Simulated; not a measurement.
**Energy, volume and coordination in Ga₂BAs₃**

Method: DFT PBE, scalar-relativistic, plane waves, PAW. Settings: cutoff 420 eV, Γ-centred meshes spaced at most about 0.3 Å⁻¹, and about 0.25 Å⁻¹ or finer for metals (2π included), Gaussian smearing. No spin polarisation.

Temperature and zero-point effects are left out. Rows are sorted by volume; energies count from the lowest form computed. Coordination counts As atoms around B and Ga (those within 1.25 times the shortest such distance or 1.15 times the sum of covalent radii; a plus sign parts nearer from farther groups; the shortest distance is added where it is long for a bond). The table shows 5 of 9 forms computed.

```csv
row,form,source,atoms,coordination,V (Å³/atom),gap on mesh (eV),ΔE (meV/atom)
1,P6/mmm,invented,6,"Ga 2, B 2 from 2.6 Å",17.2,0,?
2,P6_3/mmc,invented,12,"Ga 3+6, B 6",18.6,0,554
3,P4/mmm,invented,6,"Ga 4+4 from 3.0 Å, B 8 from 2.5 Å",18.7,0,602
4,I-4m2,invented,6,"Ga 4, B 4",20.1,0.46,0
5,P3m1,invented,6,"Ga 4, B 1+3",20.4,0,22
```

The cell of row 1:

```xyz
6
Lattice="4.8145 0.0000 0.0000 -2.4073 4.1695 0.0000 0.0000 0.0000 5.1357" Properties=species:S:1:pos:R:3 pbc="T T T"
Ga    0.0000    2.7797    0.0000
Ga    2.4073    1.3898    0.0000
B     0.0000    0.0000    0.0000
As    0.0000    2.7797    2.5679
As    2.4073    1.3898    2.5679
As    0.0000    0.0000    2.5679
```

Task: How far above the lowest form does the open row lie?

Result: 0.65 eV/atom, which puts it above row 3, the highest in the table. Counting As atoms around B and Ga, row 1 has Ga 2, B 2 from 2.6 Å and the lowest form (row 4) has Ga 4, B 4.

An observed structure of this formula, if there is one, may be missing.

Weakly bound directions are ill-defined at this level, which has no dispersion term (P4/mmm), and this can change margins and order among such cells. Kohn–Sham gaps at this level usually fall short of measured ones. Cells relaxed within their symmetry can be saddle points. Some candidate types were left out of the draw beforehand, so a known form may be missing.
